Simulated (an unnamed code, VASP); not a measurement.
# Te2Mo: VASP beside the unnamed code

One calculation is typed for both programs; each brings its own data sets. How far apart do they land? The cell is taken from a series of runs on this material, whose earlier steps may have relaxed, scaled, displaced or heated it; both programs get it as it stands.

Program: the unnamed code. Level of theory: plane waves, with VASP 6.6.1 beside it; LDA. Results are calculated unless marked as measured.

## 1. The structure

The cell holds 3 atoms: 1 Mo and 2 Te. Its edges and angles: a = 3.467 Å, b = 3.467 Å, c = 31.232 Å, α = 90.0°, β = 90.0°, γ = 120.0°. Vacuum lies along c.

## 2. VASP: single point, LDA

With cell and atoms fixed, the geometry can't cause a difference; cores, projectors, grids and the points listed under the comparison can.

Lines of VASP's logs that name or quote its potential files are left out.

Contents of INCAR:

```
SYSTEM = Te2Mo
PREC = Accurate
ENCUT = 400
EDIFF = 1E-06
NELM = 120
ISMEAR = 0
SIGMA = 0.08
LREAL = .FALSE.
ALGO = Normal
GGA = PW92
NBANDS = 19
LASPH = .TRUE.
LORBIT = 11
LWAVE = .FALSE.
LCHARG = .FALSE.
ISIF = 2
LDIPOL = .TRUE.
IDIPOL = 3
DIPOL = 0.5 0.5 0.31
LVHAR = .TRUE.
GGA_COMPAT = .FALSE.
EFERMI = MIDGAP
NELMDL = -8
```

Contents of POSCAR:

```
Te2Mo
1.0
   -3.0021456700      1.7332896100      0.0000000000
    0.0000000000     -3.4665792300      0.0000000000
    0.0000000000      0.0000000000     31.2316167200
Mo Te
1 2
Direct
    0.0000000000      0.0000000000      0.3096908754
    0.3333333333      0.6666666667      0.3671610210
    0.3333333333      0.6666666667      0.2522207298
```

Contents of KPOINTS:

```
Automatic mesh
0
Gamma
9 9 1
0 0 0
```

Potentials, in the order of the species: Mo_sv and Te (LDA family, release 64).

Started as:

```
> mpirun -np 1 vasp_std
```

Numbers of over 12 decimals in the logs are rounded to 6 here.

Log:

```text
[banner, memory and clock lines left out]
running    1 mpi-ranks, on    1 nodes
 distrk:  each k-point on    1 cores,    1 groups
 distr:  one band on    1 cores,    1 groups

 POSCAR found type information on POSCAR MoTe
 POSCAR found :  2 types and       3 ions
|                                                                             |
|               ----> ADVICE to this user running VASP <----                  |
|                                                                             |
|     You enforced a specific xc type in the INCAR file but a different       |
|     [... a line on the potential file left out ...]
|     I HOPE YOU KNOW WHAT YOU ARE DOING!                                     |
|                                                                             |

 LDA part: xc-table for (Slater(with rela. corr.)+PW92), standard interpolation
 POSCAR, INCAR and KPOINTS ok, starting setup
 FFT: planning ... GRIDC
 FFT: planning ... GRID_SOFT
 FFT: planning ... GRID
 WAVECAR not read
 entering main loop
       N       E                     dE             d eps       ncg     rms          rms(c)
DAV:   1     0.119834717104E+03    0.11983E+03   -0.11204E+04   648   0.814E+02
DAV:   2    -0.124883398373E+02   -0.13232E+03   -0.13080E+03   651   0.184E+02
DAV:   3    -0.209904359864E+02   -0.85021E+01   -0.84559E+01   625   0.431E+01
DAV:   4    -0.211647874217E+02   -0.17435E+00   -0.17415E+00   689   0.622E+00
DAV:   5    -0.211664111712E+02   -0.16237E-02   -0.16236E-02   589   0.678E-01
DAV:   6    -0.211664799767E+02   -0.68806E-04   -0.68805E-04   702   0.107E-01
DAV:   7    -0.211664805525E+02   -0.57584E-06   -0.57578E-06   589   0.992E-03
DAV:   8    -0.211664805659E+02   -0.13399E-07   -0.13175E-07   490   0.141E-03    0.167E+01
DAV:   9    -0.206941274485E+02    0.47235E+00   -0.33918E+00   491   0.118E+01    0.608E+00
DAV:  10    -0.206683966592E+02    0.25731E-01   -0.33608E+00   487   0.938E+00    0.450E+00
DAV:  11    -0.204608743663E+02    0.20752E+00   -0.10393E+00   487   0.578E+00    0.136E+00
DAV:  12    -0.204630723312E+02   -0.21980E-02   -0.75583E-02   528   0.149E+00    0.874E-01
DAV:  13    -0.204573606952E+02    0.57116E-02   -0.33855E-02   519   0.118E+00    0.146E-01
DAV:  14    -0.204576057326E+02   -0.24504E-03   -0.11051E-03   495   0.208E-01    0.954E-02
[...]
DAV:  19    -0.204587040756E+02   -0.14643E-03   -0.18556E-05   499   0.132E-02    0.929E-03
DAV:  20    -0.204587893282E+02   -0.85253E-04   -0.37866E-06   461   0.585E-03    0.398E-03
DAV:  21    -0.204588276225E+02   -0.38294E-04   -0.20664E-06   438   0.704E-03    0.673E-03
DAV:  22    -0.204588398065E+02   -0.12184E-04   -0.48651E-07   426   0.349E-03    0.236E-03
DAV:  23    -0.204588449785E+02   -0.51720E-05   -0.11882E-07   364   0.146E-03    0.842E-04
DAV:  24    -0.204588475106E+02   -0.25320E-05   -0.54835E-08   337   0.873E-04    0.543E-04
DAV:  25    -0.204588488919E+02   -0.13813E-05   -0.21349E-08   345   0.432E-04    0.445E-04
DAV:  26    -0.204588496114E+02   -0.71958E-06   -0.66596E-09   313   0.319E-04
   1 F= -.20458850E+02 E0= -.20458850E+02  d E =-.178769E-28
```

From OUTCAR (step 2):

```text
ion  position               nearest neighbor table
   1  0.000  0.000  0.310-   2 2.69   3 2.69   2 2.69   3 2.69   2 2.69   3 2.69
   2  0.333  0.667  0.367-   1 2.69   1 2.69   1 2.69   3 3.59
   3  0.333  0.667  0.252-   1 2.69   1 2.69   1 2.69   2 3.59

  LATTYP: Found a hexagonal cell.
 ALAT       =     3.4665792211
 C/A-ratio  =     9.0093474657

 Subroutine GETGRP returns: Found 12 space group operations
 (whereof  6 operations were pure point group operations)

The static configuration has the point symmetry C_3v.
 The point group associated with its full space group is D_3h.

 Found     12 irreducible k-points:

   k-points           NKPTS =     12   k-points in BZ     NKDIM =     12   number of bands    NBANDS=     19

   dimension x,y,z NGX =    24 NGY =   24 NGZ =  210
   dimension x,y,z NGXF=    48 NGYF=   48 NGZF=  420

   ENCUT  =  400.0 eV  29.40 Ry    5.42 a.u.   5.65  5.65 50.93*2*pi/ulx,y,z

   NELECT =      26.0000    total number of electrons

 k-points in reciprocal lattice and weights: Automatic mesh
   0.00000000  0.00000000  0.00000000       0.012
   0.11111111  0.00000000  0.00000000       0.074
   0.22222222  0.00000000  0.00000000       0.074
   0.33333333  0.00000000  0.00000000       0.074
   0.44444444  0.00000000  0.00000000       0.074
   0.11111111  0.11111111  0.00000000       0.074
   0.22222222  0.11111111  0.00000000       0.148
   0.33333333  0.11111111  0.00000000       0.148
   0.44444444  0.11111111  0.00000000       0.074
   0.22222222  0.22222222  0.00000000       0.074
   0.33333333  0.22222222  0.00000000       0.148
   0.33333333  0.33333333  0.00000000       0.025

 dipolmoment           0.000000      0.000000      0.000000 electrons x Angstroem

 average (electrostatic) potential at core
       1 -83.4575       2 -96.9502       3 -96.9502

 E-fermi :  -1.5404

 k-point     1 :       0.0000    0.0000    0.0000
  band No.  band energies     occupation
    ...
      9      -3.8110      2.00000
     10      -3.8110      2.00000
     11      -2.9834      2.00000
     12      -2.9834      2.00000
     13      -2.7455      2.00000
     14       1.2130      0.00000
     15       1.2130      0.00000
     16       1.5299      0.00000
     17       1.5299      0.00000
     18       2.2224      0.00000
    ...

 k-point     2 :       0.1111    0.0000    0.0000
  band No.  band energies     occupation
    ...
      9      -4.1918      2.00000
     10      -3.6568      2.00000
     11      -3.2134      2.00000
     12      -2.8757      2.00000
     13      -2.7484      2.00000
     14       0.5515      0.00000
     15       0.5668      0.00000
     16       1.1419      0.00000
     17       1.3519      0.00000
     18       2.4936      0.00000
    ...

 k-point     3 :       0.2222    0.0000    0.0000
  band No.  band energies     occupation
    ...
      9      -4.9931      2.00000
     10      -3.7102      2.00000
     11      -3.2407      2.00000
     12      -3.1610      2.00000
     13      -2.9268      2.00000
     14      -0.4901      0.00000
     15       0.1490      0.00000
     16       0.3902      0.00000
     17       1.5887      0.00000
     18       2.9935      0.00000
    ...

  Total        0.0120981      0.0120981      0.0782995      0.0000000     -0.0000000      0.0000000
  in kB        0.0596348      0.0596348      0.3859601      0.0000000     -0.0000000      0.0000000
  external PRESSURE =       0.1684099 kB  Pullay stress =       0.0000000 kB

  energy-cutoff  :      400.00
  volume of cell :      325.03
      direct lattice vectors                 reciprocal lattice vectors
    -3.002145670  1.733289610  0.000000000    -0.333095096  0.000000000  0.000000000
     0.000000000 -3.466579230  0.000000000    -0.166547547 -0.288468814  0.000000000
     0.000000000  0.000000000 31.231616720     0.000000000  0.000000000  0.032018836

 POSITION                                       TOTAL-FORCE (eV/Angst)
 -----------------------------------------------------------------------------------
      0.00000      0.00000      9.67215        -0.000000     -0.000000      0.000000
     -1.00072     -1.73329     11.46703         0.000000      0.000000      0.046094
     -1.00072     -1.73329      7.87726        -0.000000      0.000000     -0.046094
 -----------------------------------------------------------------------------------
    total drift:                               -0.000000      0.000000     -0.000047

  FREE ENERGIE OF THE ION-ELECTRON SYSTEM (eV)
  ---------------------------------------------------
  free  energy   TOTEN  =       -20.4588496114 eV

  energy  without entropy=      -20.4588496114  energy(sigma->0) =      -20.45884961

 vacuum level on the upper side and lower side of the slab         2.994         2.994

 total charge
# of ion       s       p       d       tot
------------------------------------------
    1        2.264   6.160   4.050  12.474
    2        1.390   2.007   0.070   3.466
    3        1.390   2.007   0.070   3.466
--------------------------------------------------
tot          5.044  10.173   4.190  19.407

[... 3 further parts left out ...]
```

This run has no spin polarisation, so a moment on Mo, if there is one, isn't seen.

## 3. The unnamed code: single point, LDA

The unnamed code runs on its default PAW (the set named soft_2) files.

The same cell, functional (in two slightly different forms), mesh and smearing now go to the unnamed code, which takes its cutoff from its data sets.

Contents of input.yaml:

```yaml
crystal:
  lattice:
    - [-3.00214567, 1.73328961, 0.0]
    - [0.0, -3.46657923, 0.0]
    - [0.0, 0.0, 31.23161672]
  atoms:
    - { symbol: Mo, position: [0.0, 0.0, 0.3096908754] }
    - { symbol: Te, position: [0.3333333333, 0.6666666667, 0.367161021] }
    - { symbol: Te, position: [0.3333333333, 0.6666666667, 0.2522207298] }
  periodic: [true, true, false]
kpoints:
  mp_grid: { grid: [9, 9, 1] }
  band_path:
    path:
      - [0.0, 0.0, 0.0]
      - [0.5, 0.0, 0.0]
      - [0.33333333, 0.33333333, 0.0]
      - [0.0, 0.0, 0.0]
    npoints: 10
hamiltonian:
  xc: lda
scf:
  occupations: { method: gaussian, width: 0.08 }
  n_extra_bands: 19
  max_iter: 150
  lower_state_search: "off"
output:
  eigenvalues: true
  forces: true
  stress: true
  fatbands: true
  write_density: true
  write_potential: true
  elf: true
  volumetric_format: npy
```

Started as:

```
> dft run input.yaml --threads 8 --pin off --max-ram 14745MiB --backend cpu --events-out ev --progress --plain --runs-dir out
```

Log:

```text
scf.n_extra_bands = 19 over 23 filled bands (N_el = 46.0): the run solves 42 bands
Engine: dft, aarch64-unknown-linux-gnu
Pseudopotentials: kind: paw
Pseudopotential: Mo, paw, valence charge 14, recommended cutoff 420 eV (normal), Mo.paw
Pseudopotential: Te, paw, valence charge 16, recommended cutoff 420 eV (normal), Te.paw
Functional definition: SPW92
  exchange = slater_x
  correlation = pw_c
Crystal: 3 atoms, lattice volume = 325.033 Å³
Basis set: ecut = 420 eV, 6327 PW (Γ)
Bands: 42, of which v1, the nominal top of the filled ones, is band 23 counted from 1 (22 counted from 0)
Symmetry: 12 space group operations
Space group: P-6m2 (ITA 187), of the structure as read, at distance tolerance 6.9e-5 Å
k-points: 12 of 81 (time reversal used)
Non-local potential: Mo, projectors of the file, l = 0: 3, l = 1: 2, l = 2: 2, l = 3: 1
Non-local potential: Te, projectors of the file, l = 0: 2, l = 1: 2, l = 2: 2, l = 3: 2
PAW form: soft (Blöchl's): semilocal exchange-correlation on the pseudo side does not see the compensation charge
PAW frozen core: Mo, regenerated for the run's functional, and the local potential with it (the file was generated under x = pbe(κ = 0.804, μ = 0.219515), c = pbe(β = 0.066725))
PAW frozen core: Te, regenerated for the run's functional, and the local potential with it (the file was generated under x = pbe(κ = 0.804, μ = 0.219515), c = pbe(β = 0.066725))
PAW one-centre angular grid: Mo, 590 points (default); XC on 64 Gauss nodes
PAW one-centre angular grid: Te, 590 points (default); XC on 64 Gauss nodes
Initial density: superposition of atomic densities (neutral atoms: chi_scale 0, normalization atom), corrected by the library's trained network
Initial wavefunctions: pseudopotential atomic-orbital guess
Functional: x = slater, c = lda
SCF iter   1: F=—  HF=-18497.970970 eV  |F-HF|=—  |Δ(HF+E_count)|=         —  Δρ=3.57e-3  dr2=1.96e-2  ethr=1.77e-3  ⟨swp⟩=13.0  Hψ=3911  notcnv=0  defer=75
preconditioner: auto → Resta (q_TF=auto, 1.970 Å⁻¹)  ε∞=1.5  [insulator: Δε(μ)=1.270 eV  Ē_g=11.859 eV  σ=0.080 eV  W_gap=1.00  n_scr=18 (ndim 8)  ℏωp=8.7 eV  f_vac=0.752  D(μ)=0.00/eV (n_scr^D=0)  ε∞_Penn≈1.5  vacuum switching on, ρ_ref=1.0e-2 e/Å³]
SCF iter   2: F=—  HF=-18497.970176 eV  |F-HF|=—  |Δ(HF+E_count)|=   7.94e-4  Δρ=1.82e-3  dr2=9.49e-3  ethr=4.26e-5  ⟨swp⟩=2.4  Hψ=828  notcnv=0  defer=133
SCF iter   3: F=—  HF=-18497.974597 eV  |F-HF|=—  |Δ(HF+E_count)|=   4.42e-3  Δρ=1.97e-3  dr2=4.38e-2  ethr=2.06e-5  ⟨swp⟩=4.0  Hψ=840  notcnv=0  defer=133  recentre
SCF iter   4: F=—  HF=-18497.970061 eV  |F-HF|=—  |Δ(HF+E_count)|=   4.54e-3  Δρ=2.44e-4  dr2=1.16e-4  ethr=2.06e-5  ⟨swp⟩=3.1  Hψ=518  notcnv=0  defer=133
SCF iter   5: F=—  HF=-18497.970093 eV  |F-HF|=—  |Δ(HF+E_count)|=   3.24e-5  Δρ=9.00e-5  dr2=1.18e-5  ethr=2.53e-7  ⟨swp⟩=4.1  Hψ=805  notcnv=0  defer=137
SCF iter   6: F=—  HF=-18497.970185 eV  |F-HF|=—  |Δ(HF+E_count)|=   9.16e-5  Δρ=2.16e-5  dr2=1.61e-6  ethr=2.56e-8  ⟨swp⟩=2.8  Hψ=824  notcnv=0  defer=168
SCF iter   7: F=-18497.970185 eV  HF=-18497.970185 eV  |F-HF|=3.01e-8  |Δ(HF+E_count)|=   1.22e-7  Δρ=4.49e-6  dr2=7.91e-8  ethr=2.17e-10  ⟨swp⟩=30.5  Hψ=6747  notcnv=0
SCF 1 converged in 7 iterations: F = -18497.970185 eV  dr2 = 7.91e-8
  greatest PAW one-centre occupation: 0.999 electrons in one spin orbital (limit 2), on the Te atom at site 2 (counted from 0), in its partial waves of l = 2
NSCF: frozen V_eff on 31 k-points
WARN: The output density's exchange-correlation potential varies sharply where the density is thin. Do not read a vacuum level from v_tot or v_xc, or from such a field of the output density. On a cell that repeats whose density bears no net charge and no dipole along the vacuum's axis use v_es (v_loc + v_h of the components); under efield.dipole_correction with no amplitude use v_es + v_field, which holds any externa [...]
SCF converged after 7 iterations
Free energy (F): -18497.970185 eV
Harris-Foulkes:  -18497.970185 eV  (|F-HF|=3.01e-8)
Internal energy: -18497.970185 eV  (E = F + TS)
E sigma→0 (E₀):  -18497.970185 eV
Fermi energy:    -4.507756 eV
--- Per-component energies (eV) ---
  E_band       = -1370.403206
  E_kinetic    = 809.292334
  E_local      = -113290.528622  (includes V_loc(G=0)·N_el)
  E_nonlocal   = -460.067207
  E_hartree    = 56462.739108
  E_xc         = -431.608630
  E_vxc        = -440.352196  (∫ρ·V_xc dr)
  E_paw        = -12110.744263  (= ΣΔE_a)
  E_vpaw       = -914.225542  (= ΣTr[D̂ρ^β])
  E_aug_tail   = -0.000334  (compensation charges beyond the density's cutoff)
  E_ewald      = 50521.117291
  E_core_change = 1.830139  (= ΣΔE_core)
  E_smearing   = -0.000000  (= −TS)
  E_closure    = -0.000000  (closes the sum)
  Σ components = -18497.970185   (vs F -18497.970185, Δ=0.00e0)
--- Forces (eV/Å), atoms counted from 1 ---
  atom   1  Mo     0.00000000    -0.00000000     0.00000000
  atom   2  Te    -0.00000000     0.00000000    -0.00005579
  atom   3  Te    -0.00000000     0.00000000     0.00005579
  max |Σ_I F_I| component: 1.04e-17 eV/Å
--- 2D stress c σ (N/m, compression-positive) ---
        0.005759       0.000000       0.000000
        0.000000       0.005759       0.000000
        0.000000       0.000000       0.000000
  P = ½ c Tr σ = 0.0058 N/m
--- Band table (eV; the first three rows and the last of 12) ---
  k-point 0: bands = [... 19 lower, -6.7728, -5.9470, -5.9470, -5.7171, -1.7725 (-1.7725°), -1.7725 (-1.7725°), -1.4646 (-1.4646°), -1.4646 (-1.4646°), ... 15 higher]
  k-point 1: bands = [... 19 lower, -6.6195, -6.1774, -5.8523, -5.7203, -2.4339, -2.4246, -1.8480, -1.6343 (-1.6343°), ... 15 higher]
  k-point 2: bands = [... 19 lower, -6.6746, -6.2063, -6.1544, -5.8983, -3.4705, -2.8314, -2.5933, -1.3984, ... 15 higher]
  k-point 11: bands = [... 19 lower, -8.1926, -8.0501, -6.8969, -5.1278, -3.8877, -3.2478, -2.3744, -0.7490, ... 15 higher]
  ° read free of the cell's end (the report's vacuum.weakly_bound_levels)
  °? not known for the slab's own: over its row's bound_up_to_ev there, or no deeper under its free states than its continued_xc_part_ev in size
```

Run time: 11 s. Hardware: 8 threads of Arm Neoverse V2, shared host; peak memory 1 GiB.

## 4. Side by side

Known differences besides the potentials themselves: the unnamed code cuts the interaction across the vacuum, VASP repeats the sheet with a dipole correction (LDIPOL); the data sets hold 46 valence electrons in the unnamed code (on its default PAW (the set named soft_2) files) and 26 in VASP; the cutoff is 420 eV in the unnamed code and 400 eV in VASP; VASP's log shows a relativistic correction to its local exchange, the unnamed code's none. Total energies have different zeros and are not compared.

Compared:

```
              quantity  unnamed  VASP  difference
gap on the k mesh (eV)   1.240  1.240       0.000
```

Forces (eV/Å; atoms numbered as in POSCAR):

```
atom      unnamed x, y, z          VASP x, y, z
 Mo1  0.000, 0.000, 0.000   0.000, 0.000, 0.000
 Te2  0.000, 0.000, 0.000   0.000, 0.000, 0.046
 Te3  0.000, 0.000, 0.000  0.000, 0.000, -0.046
```

The forces differ by 22 meV/Å r.m.s., where the r.m.s. force is 0.000 eV/Å in the unnamed code and 0.022 eV/Å in VASP: the atoms lie near their places of rest in the unnamed code, so a percentage would say little (all taken over all components). A gap on the mesh is an upper bound, since the band edges may lie between its points. Where the cell holds vacuum, a pressure given here is an average over it and none of the material.

## 5. What the set-up changes

Further runs change the set-up of one program: the unnamed code's method, potentials or start, or VASP's data sets, cutoff or form of LDA. The table gives the unnamed code less VASP for each quantity, since a change that brings one quantity closer may part another.

| run | r.m.s. force difference (meV/Å) | gap on the k mesh (eV) |
| --- | --- | --- |
| as above | 22 | -2.4e-4 |
| VASP with the data sets Mo and Te_sv_GW and a cutoff of 520 eV | 10.0 | 0.0039 |

## 6. Summary of results

* r.m.s. force difference (single point, LDA): 22 meV/Å

**Reading.** The r.m.s. force difference is 22 meV/Å (single point, LDA), beyond the 12 meV/Å picked in this series as the mark of a large difference. The data sets hold unlike numbers of valence electrons (46 in the unnamed code and 26 in VASP), so part of the differences may come from the potentials. Single point, LDA, VASP with the data sets Mo and Te_sv_GW and a cutoff of 520 eV: r.m.s. force difference goes from 22 to 10.0 meV/Å; the difference in gap on the k mesh goes from -2.4e-4 to 0.0039 eV. How closely two codes agree says nothing of how well the functional describes the real material.

[Lines on the potential files, build, host, timing and source positions are cut from VASP's logs without a mark.]

[Logs are printed without paths, hosts, clocks, repeated set-up lines and the standing remarks that a program may print on its own settings, such as how far it seeks lower states.]

[Hosts, paths, dates, database ids (printed as entryN), source tags and the programs' standing remarks are cut or masked in the printed files.]

[VASP runs that did not converge can be left out without a line of their own.]
